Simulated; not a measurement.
# Al2N3: rattling a relaxed structure

The structure comes from a proposed guess, relaxed at this level; another structure or a mixture of phases may lie lower.

Level of theory: DFT PBE, scalar-relativistic, plane waves, PAW. Settings: cutoff 420 eV, Γ-centred mesh 12×12×2 on the computed 10-atom cell, Gaussian smearing of 0.02 eV; no spin polarisation.

The cell below (10 atoms, space group P-3m1 (No. 164)) is relaxed within its symmetry.

```cif
data_structure
_symmetry_space_group_name_H-M 'P 1'
_symmetry_Int_Tables_number 1
_cell_length_a 3.2576
_cell_length_b 3.2576
_cell_length_c 15.6990
_cell_angle_alpha 90.000
_cell_angle_beta 90.000
_cell_angle_gamma 120.000
_cell_volume 144.28
loop_
_atom_site_label
_atom_site_type_symbol
_atom_site_fract_x
_atom_site_fract_y
_atom_site_fract_z
_atom_site_occupancy
Al1 Al 0.66667 0.33333 0.43136 1
Al2 Al 0.33333 0.66667 0.30030 1
Al3 Al 0.33333 0.66667 0.56864 1
Al4 Al 0.66667 0.33333 0.69970 1
N1 N 0.00000 0.00000 0.96491 1
N2 N 0.00000 0.00000 0.03509 1
N3 N 0.33333 0.66667 0.43261 1
N4 N 0.66667 0.33333 0.29427 1
N5 N 0.66667 0.33333 0.56739 1
N6 N 0.33333 0.66667 0.70573 1
```

For the test it was strained at random (σ = 1.5 % a component), the atoms were moved at random (σ = 0.05 Å), and all was relaxed again on a coarse 6×6×1 mesh (in the run’s order of axes) with 0.10 eV smearing, with no symmetry imposed.

Weakly bound directions are ill-defined at this level, which has no dispersion term.

Question: Is the structure stable against such a distortion?

Answer: It returns, within 1 meV/atom of the unmoved cell on that mesh and with the same symmetry when read at 0.1 Å (P1 at 0.01 Å, so small strains and shifts remain). No instability shows in this cell; modes of other wave vectors, which need another repeat, aren't tested.

Wall-clock times with 10 atoms in the input, where recorded: PBE single point, 3.3 s; PBE cell relaxation (2 runs), 46 to 99 s each. They ran on one thread of Intel Xeon at 2.5 GHz (Skylake/Cascade Lake). Launch command: `dft run input.yaml --threads 1 --pin off --max-ram 2560MiB --backend cpu --events-out ev --progress --plain --runs-dir out`. Each time covers all that its run computed. The hosts were shared with other jobs. The program was a development build.
